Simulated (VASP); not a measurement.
Crystal: HgS.

```
Hg S
1.0
     3.64617    0.00000    0.00000
    -1.82308    3.15767    0.00000
     0.00000    0.00000    5.86498
Hg S
1 1
Direct
  0.33333 0.66667 0.00000
  0.66667 0.33333 0.50000
```

The cell was built by a generator and needn't be a form met in nature.

| Item | Value |
| --- | --- |
| Program | VASP 6.6.1 |
| Task | relaxation of cell and atoms |
| Functional | HSE03 |
| Potentials or basis | VASP PAW PBE potentials, release 64 (Hg, S) |
| Cutoff | 600 eV |
| k mesh | 4 × 4 × 3 |
| Occupations | fermi-dirac, width 0.05 eV |
| Spin | no spin polarisation |

At the start: pressure -7.3 GPa; volume 33.76 Å³/atom.

Where does the relaxation end?

Over 16 steps the energy falls by 816.9 meV/atom and the volume is 20.27 Å³/atom (-40.0 %); space group P-6m2 (No. 187, to 0.05 Å).

The path:
```tsv
step	energy change (eV)	largest force (eV/Å)	pressure (GPa)	volume (Å³)
1	0.0000	0.0000	-7.32	67.53
2	-0.7202	0.0000	-8.25	53.53
3	3.5136	0.0000	164.27	23.29
4	-0.9325	0.0000	-7.39	49.45
5	-1.0312	0.0000	16.00	34.76
6	-1.1998	0.0000	-2.70	42.64
7	-1.2316	0.0000	2.17	39.51
8	-1.2618	0.0000	21.36	33.68
9	-1.4193	0.0000	8.94	36.08
10	-1.6241	0.0000	0.73	40.66
11	-1.6297	0.0000	1.54	39.91
12	-1.6298	0.0000	-1.23	41.00
13	-1.6337	0.0000	0.09	40.45
14	-1.6337	0.0000	0.11	40.44
15	-1.6337	0.0000	0.08	40.51
16	-1.6337	0.0000	-0.01	40.54
```

Final structure:
```
CELL_PARAMETERS angstrom
2.83328 0.00000 0.00000
-1.41664 2.45369 0.00000
0.00000 0.00000 5.83112
ATOMIC_POSITIONS crystal
Hg 0.33333 0.66667 0.00000
S 0.66667 0.33333 0.50000
```

Caveat: the k mesh is coarse (spacing up to 0.50 Å⁻¹), so the values aren't converged, least of all with exact exchange; the volume moved by over 15 % at a fixed basis, so the end points are rough; the PAW data sets were made with another functional, which shifts forces and pressure a little.

The HSE03 cell relaxation behind this (2 atoms in its input) needed 78 min of wall time on one MPI rank of Intel Xeon Platinum 8488C (Sapphire Rapids). Launch command: `mpirun -np 1 vasp_std > vasp.out`. The host was shared, so the time is rough.
